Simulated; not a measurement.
# ThSi2Au2: single point, PBE (computed with an electronic-structure code, plane waves, PAW)

Run with:

```bash
dft run input.yaml --threads 8 --pin off --max-ram 12288MiB --backend cpu --events-out ev --progress --plain --runs-dir out
```

input.yaml:

```yaml
crystal:
  lattice:
    - [-2.0885676798, 2.0885676798, 5.4695658545]
    - [2.0885676798, -2.0885676798, 5.4695658545]
    - [2.0885676798, 2.0885676798, -5.4695658545]
  atoms:
    - { symbol: Th, position: [0.0, 0.0, 0.0] }
    - { symbol: Au, position: [0.75, 0.25, 0.5] }
    - { symbol: Au, position: [0.25, 0.75, 0.5] }
    - { symbol: Si, position: [0.374, 0.374, 0.0] }
    - { symbol: Si, position: [0.626, 0.626, 0.0] }
basis:
  ecutwfc: 420
  ecutrho_ratio: 4
kpoints:
  mp_grid: { grid: [8, 8, 8] }
hamiltonian:
  xc: pbe
scf:
  occupations: { method: gaussian, width: 0.05 }
output:
  forces: true
  stress: true
  eigenvalues: true
```

What does this run give?

gap on the mesh zero (metallic on this mesh); pressure 5.5 GPa; diagonal stress 8.8, 8.8, -1.0 GPa.

Output (shortened):

```
Engine: dft, aarch64-unknown-linux-gnu
Crystal: 5 atoms, lattice volume = 95.436 Å³
Basis set: ecut = 420 eV, 1863 PW (Γ), FFT grids on a1+a3, a2+a3, a3, exchange–correlation on 60×60×90 points (8 copies of the dense FFT grid, shifted against one another)
Bands: 35, of which v1, the nominal top of the filled ones, is band 29 counted from 1 (28 counted from 0)
Symmetry: 16 space group operations
Space group: I4/mmm (ITA 139), of the structure as read, at distance tolerance 4.6e-5 Å
k-points: 59 of 512
Initial wavefunctions: pseudopotential atomic-orbital guess
Functional: x = pbe(κ = 0.804, μ = 0.2195149727645171), c = pbe(β = 0.06672455060314922)
[…]
SCF iter   6: F=—  HF=-40806.082580 eV  |F-HF|=—  |Δ(HF+E_count)|=   9.91e-9  Δρ=1.10e-5  dr2=1.27e-7  ethr=4.57e-9  ⟨swp⟩=2.0  Hψ=3183  notcnv=0  defer=54
SCF iter   7: F=-40806.082580 eV  HF=-40806.082580 eV  |F-HF|=3.87e-9  |Δ(HF+E_count)|=   1.13e-8  Δρ=2.26e-6  dr2=8.76e-9  ethr=1.72e-10  ⟨swp⟩=8.8  Hψ=8302  notcnv=0
SCF 1 converged in 7 iterations: F = -40806.082580 eV  dr2 = 8.76e-9
  greatest PAW one-centre occupation: 1.000 electrons in one spin orbital (limit 2), on the Au atom at site 2 (counted from 0), in its partial waves of l = 0
SCF converged after 7 iterations
Free energy (F): -40806.082580 eV
Harris-Foulkes:  -40806.082580 eV  (|F-HF|=3.87e-9)
Internal energy: -40806.078311 eV  (E = F + TS)
E sigma→0 (E₀):  -40806.080446 eV
Entropy (-TS):   -0.004269 eV (-0.854 meV/atom)
Fermi energy:    16.556826 eV
--- Forces (eV/Å), atoms counted from 1 ---
  atom   1  Th     0.00000000     0.00000000     0.00000000
  atom   2  Au     0.00000000     0.00000000     0.00000000
  atom   3  Au    -0.00000000    -0.00000000     0.00000000
  atom   4  Si     0.00000000     0.00000000     2.19914806
  atom   5  Si    -0.00000000     0.00000000    -2.19914806
--- Stress (GPa, compression-positive) ---
        8.786803       0.000000       0.000000
        0.000000       8.786803       0.000000
        0.000000       0.000000      -0.951653
  P = ⅓ Tr σ = 5.5407 GPa (55.407 kbar)
```

Time: 1.4 s on 8 threads of Arm Neoverse V2, on a shared host, peak memory 0.58 GiB.

Caveats: spin–orbit coupling is left out; the atoms feel forces of over 1 eV/Å; the cell was built from a structure type's sites at the measured volume; the run has a pressure over 8 GPa or diagonal stresses over 5 GPa apart.
